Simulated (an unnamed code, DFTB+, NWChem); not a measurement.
## A small benchmark: dipole moment

10 molecules of light elements (H to F); the dipole moment in D, computed less measured. Shapes, held fixed at every level: PBE0-D4/def2-TZVP. No vibrational averaging. Dipoles are compared by magnitude; molecules under 1 D, whose direction can flip, are left out. Programs: unnamed code, DFTB+ 25.1, NWChem 7.3.0. Measured values: NIST CCCBDB.

Levels: A = DFTB1; B = B3LYP/6-31G* (spherical functions); C = PBE0/def2-SVP; D = B3LYP-D4/def2-TZVPP.

| molecule | measured | A | B | C | D |
| --- | --- | --- | --- | --- | --- |
| HCN (hydrogen cyanide) | 2.98 | +0.85 | -0.08 | -0.09 | +0.05 |
| HNC (hydrogen isocyanide) | 3.05 | +0.88 | -0.07 | +0.10 | +0.03 |
| H2O (water) | 1.85 | +0.28 | +0.22 | +0.15 | +0.09 |
| H2CO (SMILES C=O) | 2.33 | +1.38 | -0.19 | -0.14 | -0.02 |
| C2H2O (ethenone) | 1.42 | -0.49 | -0.02 | -0.07 | +0.03 |
| C2H4O (oxirane) | 1.89 | +1.82 | +0.01 | +0.04 | -0.02 |
| C3H3NO (oxazole) | 1.50 | +1.10 | +0.05 | +0.05 | +0.06 |
| C3H6O (propylene oxide) | 2.01 | +1.87 | -0.08 | -0.04 | -0.09 |
| C3H6O (acetone) | 2.88 | +2.21 | -0.09 | -0.01 | +0.11 |
| C4H5N (pyrrole) | 1.84 | +2.11 | +0.10 | +0.19 | +0.07 |

**Question.** Which level does best on this set, which worst, and which err to one side?

**Answer.** 
| level | kind | mean error | mean absolute error | worst case |
| --- | --- | --- | --- | --- |
| DFTB1 | semi-empirical | +1.201 | 1.299 | C3H6O (acetone) |
| B3LYP/6-31G* (spherical functions) | global hybrid | -0.015 | 0.091 | H2O |
| PBE0/def2-SVP | global hybrid | +0.018 | 0.088 | C4H5N |
| B3LYP-D4/def2-TZVPP | global hybrid | +0.031 | 0.057 | C3H6O (acetone) |

On this set B3LYP-D4/def2-TZVPP has the smallest mean absolute error and DFTB1 the largest. DFTB1 is too high in 9 of 10; B3LYP-D4/def2-TZVPP is too high in 7 of 10. The tabulated value of C4H5N is in doubt (older tables, estimates, or at odds with other calculations) and kept here. Over the 9 molecules whose values aren't doubted the mean absolute errors are A 1.209; B 0.090; C 0.077; D 0.056. The smallest two are near a tie. The set is small.

Wall time of the runs: B3LYP-D4/def2-TZVPP single point in the unnamed code (10 runs, 3 to 10 atoms), 0.25 to 7 s each on 2 threads; PBE0-D4/def2-TZVP vibrational analysis in the unnamed code (10 runs, 3 to 10 atoms), 0.8 s to 3.2 min each on 2 threads. They ran on various AMD EPYC and Intel Xeon processors (where recorded). Each time covers all that its run computed. Some hosts were shared, and the unnamed code was a development build.
